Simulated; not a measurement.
Theory: DFT PBE, scalar-relativistic, plane waves, PAW. All cells share a 420 eV cutoff and Γ-centred k meshes spaced at most about 0.3 Å⁻¹ (about 0.25 or finer for metals, 2π included). No spin polarisation in the final relaxations.

These are static total energies at zero pressure.

Two forms of Cd2TeO were relaxed alike.

A.

```xyz
4
Lattice="3.1310 0.0000 0.0000 0.0000 3.1310 0.0000 0.0000 0.0000 8.0958" Properties=species:S:1:pos:R:3 pbc="T T T"
Cd    1.5655    1.5655    1.4102
Cd    1.5655    1.5655    6.6857
Te    0.0000    0.0000    4.0479
O     0.0000    0.0000    0.0000
```

B.

```xyz
4
Lattice="4.6660 0.0000 0.0000 0.0000 4.6660 0.0000 0.0000 0.0000 3.7499" Properties=species:S:1:pos:R:3 pbc="T T T"
Cd    0.0000    2.3330    1.8750
Cd    2.3330    0.0000    1.8750
Te    0.0000    0.0000    0.0000
O     2.3330    2.3330    0.0000
```

**Question.** Which is lower in energy, and by how much?

**Answer.** A is lower, by 256 meV/atom. A has space group P4/mmm (No. 123), 19.8 Å³/atom and no gap on its mesh; B has space group P4/mmm (No. 123), 20.4 Å³/atom and no gap. Counting O or Te atoms around Cd (for each partner element, those within 1.25 times its shortest distance or 1.15 times the sum of covalent radii, where it is the nearest in units of that sum or under 1.3; the shortest distance is added where it is long for a bond), A has Cd 8 from 2.6 Å and B has Cd 4. Both come from invented guesses. A third cell relaxed alike, in P4/mmm, lies 49 meV/atom below the lower of the two.

Spin–orbit coupling, which can matter for Te, is left out. Cells relaxed within their symmetry can be saddle points.

Run times: 3 of the runs behind this (PBE cell relaxation; inputs of 4 atoms) took 4.4 to 8.8 min of wall time each, on one thread of AMD EPYC (Zen 3). Launch command: `dft run input.yaml --threads 1 --pin off --max-ram 2560MiB --backend cpu --events-out ev --progress --plain --runs-dir out`. The hosts were shared, and the program was a development build.
